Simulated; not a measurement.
input.yaml

```yaml
crystal:
  lattice:
    - [2.6144065321, 0.0, 0.0]
    - [-1.307203266, 2.2641424726, 0.0]
    - [0.0, 0.0, 4.9258633549]
  atoms:
    - { symbol: Si, position: [0.3333333333, 0.6666666667, 0.25] }
    - { symbol: Si, position: [0.6666666667, 0.3333333333, 0.75] }
hamiltonian:
  xc: blyp
  pseudopotentials:
    kind: paw
    paw:
      Si: "pseudopotentials/Si.paw"
basis:
  ecutwfc: 420
  fft_grid_basis: typed
kpoints:
  mp_grid: { grid: [15, 15, 7], shift: [0, 0, 0] }
magnetization:
  spin_polarized: false
scf:
  occupations: { method: fermi_dirac, width: 0.1 }
  lower_state_search: "off"
output:
  stress: true
```

Output

```
Engine: dft, x86_64-unknown-linux-gnu
Pseudopotentials: kind: paw
Pseudopotential: Si, paw, valence charge 4, recommended cutoff 420 eV (normal) 
Functional definition: BLYP
  parameter beta = 0.0042
  parameter a = 0.04918
  parameter b = 0.132
  parameter c = 0.2533
  parameter d = 0.349
  exchange = b88_x(beta = beta)
  correlation = lyp_c(a = a, b = b, c = c, d = d)
Crystal: 2 atoms, lattice volume = 29.158 Å³
Basis set: ecut = 420 eV, 575 PW (Γ), exchange–correlation on 36×36×72 points (8 copies of the dense FFT grid, shifted against one another)
Bands: 8, of which v1, the nominal top of the filled ones, is band 4 counted from 1 (3 counted from 0)
Symmetry: 24 space group operations
Space group: P63/mmc (ITA 194), of the structure as read, at distance tolerance 3.1e-5 Å
k-points: 108 of 1575
Non-local potential: Si, projectors of the file, l = 0: 2, l = 1: 2, l = 2: 2
PAW form: soft (Blöchl's): semilocal exchange-correlation on the pseudo side does not see the compensation charge
PAW frozen core: Si, regenerated for the run's functional, and the local potential with it (the file was generated under x = pbe(κ = 0.804, μ = 0.2195149727645171), c = pbe(β = 0.06672455060314922))
PAW one-centre angular grid: Si, 110 points (default); XC on 64 Gauss nodes
Initial density: superposition of atomic densities (neutral atoms: chi_scale 0, normalization atom), corrected by the library's trained network
Initial wavefunctions: pseudopotential atomic-orbital guess
Functional: x = b88, c = lyp
SCF iter   1: F=—  HF=-1276.983584 eV  |F-HF|=—  |Δ(HF+E_count)|=         —  Δρ=7.96e-3  dr2=2.02e-2  ethr=1.77e-3  ⟨swp⟩=5.0  Hψ=6863  notcnv=0
SCF iter   2: F=—  HF=-1276.980161 eV  |F-HF|=—  |Δ(HF+E_count)|=   3.42e-3  Δρ=5.08e-3  dr2=8.38e-3  ethr=2.53e-4  ⟨swp⟩=1.0  Hψ=1728  notcnv=0
SCF iter   3: F=—  HF=-1276.978207 eV  |F-HF|=—  |Δ(HF+E_count)|=   1.95e-3  Δρ=2.72e-4  dr2=1.39e-5  ethr=1.05e-4  ⟨swp⟩=2.0  Hψ=1283  notcnv=0
SCF iter   4: F=—  HF=-1276.978223 eV  |F-HF|=—  |Δ(HF+E_count)|=   1.53e-5  Δρ=2.43e-5  dr2=9.93e-8  ethr=1.73e-7  ⟨swp⟩=2.0  Hψ=1288  notcnv=0
iter 5 did not close the SCF: its close was put off for the readings that it lacked (scf_convergence_deferred on its scf_iter line)
SCF iter   5: F=-1276.978223 eV  HF=-1276.978223 eV  |F-HF|=8.91e-10  |Δ(HF+E_count)|=   1.49e-7  Δρ=2.85e-6  dr2=1.84e-9  ethr=1.24e-9  ⟨swp⟩=2.0  Hψ=1296  notcnv=0
SCF iter   6: F=-1276.978223 eV  HF=-1276.978223 eV  |F-HF|=8.41e-12  |Δ(HF+E_count)|=   1.28e-9  Δρ=3.11e-7  dr2=2.87e-11  ethr=2.30e-11  ⟨swp⟩=1.2  Hψ=2589  notcnv=0
SCF 1 converged in 6 iterations: F = -1276.978223 eV  dr2 = 2.87e-11
SCF converged after 6 iterations
Free energy (F): -1276.978223 eV
Harris-Foulkes:  -1276.978223 eV  (|F-HF|=8.41e-12)
Internal energy: -1276.948916 eV  (E = F + TS)
E sigma→0 (E₀):  -1276.963569 eV
Entropy (-TS):   -0.029307 eV (-14.653 meV/atom)
Fermi energy:    10.994020 eV
--- Per-component energies (eV) ---
  E_band       = 42.954384
  E_kinetic    = 83.145503
  E_local      = -0.376630  (includes V_loc(G=0)·N_el)
  E_nonlocal   = 53.733051
  E_hartree    = 1.579046
  E_xc         = -109.436511
  E_vxc        = -92.120564  (∫ρ·V_xc dr)
  E_paw        = -1034.138026  (= ΣΔE_a)
  E_vpaw       = -4.585071  (= ΣTr[D̂ρ^β])
  E_aug_tail   = 0.000013  (compensation charges beyond the density's cutoff)
  E_ewald      = -271.484257
  E_core_change = 0.028896  (= ΣΔE_core)
  E_smearing   = -0.029307  (= −TS)
  E_closure    = 0.000000  (closes the sum)
  Σ components = -1276.978223   (vs F -1276.978223, Δ=0.00e0)
--- Stress (GPa, compression-positive) ---
       11.145347       0.000000       0.000000
       -0.000000      11.145347       0.000000
        0.000000       0.000000       5.052907
  P = ⅓ Tr σ = 9.1145 GPa (91.145 kbar)
```

Time and hardware: the BLYP equation of state behind this (2 atoms in its input) took 0.87 s of wall time on 2 threads of Intel Xeon Platinum 8488C (Sapphire Rapids). The host was shared, and the program was a development build.
